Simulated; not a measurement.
Computed with DFT PBE, scalar-relativistic, plane waves, PAW. All cells share a 420 eV cutoff and Γ-centred k meshes spaced at most about 0.3 Å⁻¹ (about 0.25 or finer for metals, 2π included). No spin polarisation.

Temperature and zero-point effects are left out.

Question: Order these relaxed structures of Cd₃Te by energy, lowest first, with the energy over the lowest of them.
A. Space group Pm-3m (No. 221), cubic, a = 4.693 Å. Cd has 4 Te at 3.32 Å and 8 Cd at 3.32 Å; Te has 12 Cd at 3.32 Å.
B. Space group Pm-3m (No. 221), cubic, a = 6.230 Å. Around Cd lie 2 Te at 3.12 Å and 8 Cd at 4.41 Å; Te is surrounded by 6 Cd at 3.12 Å.

Answer: A (0 meV/atom), B (335 meV/atom). Forms: A Cu3Au (L1_2) type, Pm-3m; B anti-ReO3 type, Pm-3m. Counting Cd atoms around Te (those within 1.25 times the shortest such distance or 1.15 times the sum of covalent radii, 1.27 where that leaves under three): A has Te 12; B has Te 6. Both come from invented guesses. The lowest form computed isn't among them: it has space group R-3c (No. 167), 27.8 Å³/atom and lies 99 meV/atom below the best shown. Even the lowest of the cells shown lies +0.07 eV/atom against the elements.

Spin–orbit coupling, which can matter for Te, is left out. Cells relaxed within their symmetry can be saddle points. Some structure types and database cells were kept out of the candidates from the start, so a known form may be missing.
